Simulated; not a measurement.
Method: DFT PBE, scalar-relativistic, plane waves, PAW. Settings: cutoff 420 eV, Γ-centred meshes spaced at most about 0.3 Å⁻¹, and about 0.25 Å⁻¹ or finer for metals (2π included), Gaussian smearing. No spin polarisation.

Temperature and zero-point effects are left out.

Two forms of Mo3W were relaxed alike.

A.

```
Mo W
1.0
     3.16594    0.00000    0.00000
     0.00000    3.16594    0.00000
     0.00000    0.00000    6.33650
Mo W
3 1
Direct
  0.00000 0.00000 0.75067
  0.50000 0.50000 0.00000
  0.00000 0.00000 0.24933
  0.50000 0.50000 0.50000
```

B.

```
Mo W
1.0
     0.00000    3.16599    3.16599
     3.16599    0.00000    3.16599
     3.16599    3.16599    0.00000
Mo W
3 1
Direct
  0.75000 0.75000 0.75000
  0.25000 0.25000 0.25000
  0.00000 0.00000 0.00000
  0.50000 0.50000 0.50000
```

Question: Which arrangement of the elements on these sites is preferred, and by what margin?

Answer: They are level within the accuracy (2 meV/atom apart, with B the lower in these runs). The two share one framework of sites and differ in which element sits where. A has Mo and W ordered on bcc sites, space group P4/mmm (No. 123), 15.9 Å³/atom and no gap on its mesh; B has the BiF3 (D0_3) type, space group Fm-3m (No. 225), 15.9 Å³/atom and no gap. Counting all near atoms (those within 1.25 times the shortest distance at each site; a plus sign parts nearer from farther groups), A and B both have Mo 8+6, W 8+6. In A, Mo on a site of symmetry 4mm has 4 Mo at 2.74 Å, 4 W at 2.74 Å and 6 Mo at 3.16–3.18 Å; around Mo on a site of symmetry 4/mmm lie 8 Mo at 2.74 Å, 4 Mo at 3.17 Å and 2 W at 3.17 Å; W is surrounded by 8 Mo at 2.74 Å, 4 W at 3.17 Å and 2 Mo at 3.17 Å. In B, around Mo on a site of symmetry -43m lie 4 Mo at 2.74 Å, 4 W at 2.74 Å and 6 Mo at 3.17 Å; around Mo on a site of symmetry m-3m lie 8 Mo at 2.74 Å and 6 W at 3.17 Å; W has 8 Mo at 2.74 Å and 6 Mo at 3.17 Å. Both come from invented guesses. Shaken at random and relaxed again, B came back. Checks on B: no imaginary mode on a 2×2×2 q mesh.

The k mesh leaves some 4 meV/atom of noise in the energy of each metallic cell. These runs have no spin–orbit coupling, which can matter for W. Cells without such a test can be saddle points.
